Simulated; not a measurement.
**WSb (NiAs-type structure)**

Level of theory: DFT, PBE, scalar-relativistic, no spin polarisation; plane waves to 420 eV with PAW datasets, 10×10×6 k-mesh, Gaussian smearing of 0.05 eV. The datasets are the program's generated set soft_2.

```
CELL_PARAMETERS angstrom
4.40023 0.00000 0.00000
-2.20011 3.81071 0.00000
0.00000 0.00000 5.21022
ATOMIC_POSITIONS crystal
W 0.00000 0.00000 0.00000
W 0.00000 0.00000 0.50000
Sb 0.33333 0.66667 0.25000
Sb 0.66667 0.33333 0.75000
```

The structure was built from a prototype; whether the compound forms in it isn't claimed.

The geometry was relaxed with PBE and stays fixed; the gap of the first row includes a band path, the others are on their meshes. A negative pressure means that the level wants a smaller cell.

```json
{"level": "PBE", "k-mesh": "10×10×6", "gap (eV)": "metal", "P (GPa)": "0.0", "rough cost (core-min)": "–"}
{"level": "LDA", "k-mesh": "10×10×6", "gap (eV)": "metal", "P (GPa)": "-7.8", "rough cost (core-min)": "0.17"}
{"level": "PBE with spin–orbit coupling", "k-mesh": "10×10×6", "gap (eV)": "metal", "P (GPa)": "0.2", "rough cost (core-min)": "1.6"}
{"level": "r²SCAN", "k-mesh": "10×10×6, 500 eV", "gap (eV)": "metal", "P (GPa)": "-2.4", "rough cost (core-min)": "0.5"}
```

(1) Give the gap and the pressure for PBEsol (10×10×6).

Answer:

(1) Gap zero (metallic), pressure -5.0 GPa; cost roughly 10 core-seconds.

**Reading the ladder.**

To first order a pressure P at this geometry moves the equilibrium volume by ΔV/V ≈ P/B0, with B0 = 138 GPa from PBE's equation of state: r²SCAN −2.42/138.0 = −1.8 %, about 21.5 Å³/atom; PBEsol −4.99/138.0 = −3.6 %, about 21.1 Å³/atom; LDA −7.78/138.0 = −5.6 %, about 20.6 Å³/atom (from 21.84). These are estimates, not relaxations.

The pressures rise from LDA over PBEsol to PBE. The gradient terms favour an uneven density and so weaken the binding; PBEsol's are smaller than PBE's, and LDA has none.

Pressures are a third of the stress tensor's trace; costs are rough, on shared cores (Arm Neoverse V2).
